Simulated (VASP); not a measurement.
# KF: MP2 energy

KF, Fm-3m (no. 225), 2 atoms in the cell. HF, MP2; PAW potentials K_sv_GW, F_GW (PBE set).

## Input

INCAR.step1:
```
SYSTEM = KF
ISMEAR = 0 ; SIGMA = 0.01
EDIFF = 1E-6 ; PREC = Accurate
LASPH = .TRUE. ; LREAL = .FALSE.
LCHARG = .FALSE. ; ENCUT = 550
GGA = PE ; LWAVE = .TRUE.
ALGO = Normal
```

INCAR.step2:
```
SYSTEM = KF
ISMEAR = 0 ; SIGMA = 0.01
EDIFF = 1E-7 ; PREC = Accurate
LASPH = .TRUE. ; LREAL = .FALSE.
LCHARG = .FALSE. ; ENCUT = 550
GGA = PE ; LHFCALC = .TRUE.
AEXX = 1.0 ; ALDAC = 0.0
AGGAC = 0.0 ; HFRCUT = -1
PRECFOCK = Fast ; LORBITALREAL = .TRUE.
ALGO = All ; LWAVE = .TRUE.
```

INCAR.step3, as INCAR.step2 but for:
```
- EDIFF = 1E-7
- ALGO = All
+ EDIFF = 1E-8
+ ALGO = Exact
+ NELM = 1
+ NBANDS = 1139
```

INCAR.step4, as INCAR.step3 but for:
```
- HFRCUT = -1
- ALGO = Exact
- NELM = 1
- NBANDS = 1139
- LWAVE = .TRUE.
+ ALGO = ACFDTRK
+ NOMEGA = 6
+ LMP2LT = .TRUE.
+ KPAR = 2
+ NBANDS = 1140
+ LWAVE = .FALSE.
```

KPOINTS:
```
k-points
0
Gamma
  1 1 1
```

POSCAR:
```
KF
1.0
    0.0000000000      2.6718500000      2.6718500000
    2.6718500000      0.0000000000      2.6718500000
    2.6718500000      2.6718500000      0.0000000000
K F
1 1
Direct
    0.0000000000      0.0000000000      0.0000000000
    0.5000000000      0.5000000000      0.5000000000
```

Commands (each step's output is kept before the next begins):
```
cat potpaw_PBE.64/K_sv_GW/POTCAR potpaw_PBE.64/F_GW/POTCAR > POTCAR
cp INCAR.step1 INCAR
mpirun -np 4 vasp_std > vasp.out
cp INCAR.step2 INCAR
mpirun -np 4 vasp_std > vasp.out
cp INCAR.step3 INCAR
mpirun -np 4 vasp_std > vasp.out
cp INCAR.step4 INCAR
mpirun -np 4 vasp_std > vasp.out
```

## Result

- MP2 correlation energy (eV): -13.108
- Exchange part of the second-order energy (eV): 7.246
- Correlation energy at the largest cutoff (eV): -12.389
- Total energy in Hartree-Fock (eV): -17.019
- Total energy in MP2 (eV): -30.127

Correlation energy against the response cutoff (eV per cell); the program extrapolates from these:

| ENCUTGW (eV) | Correlation energy |
|---|---|
| 366.7 | -12.39 |
| 349.2 | -12.33 |
| 332.6 | -12.26 |
| 316.7 | -12.18 |
| 301.7 | -12.1 |
| 287.3 | -12.04 |
| 273.6 | -11.98 |
| 260.6 | -11.9 |

The starting orbitals have a gap of 17.42 eV on the mesh.

Limits: The primitive cell is sampled at Gamma alone, so every total energy is off by electronvolts; only differences at like settings carry meaning.

VASP 6.6.1 took 84 s on 4 cores (AMD EPYC 7571), a shared host.
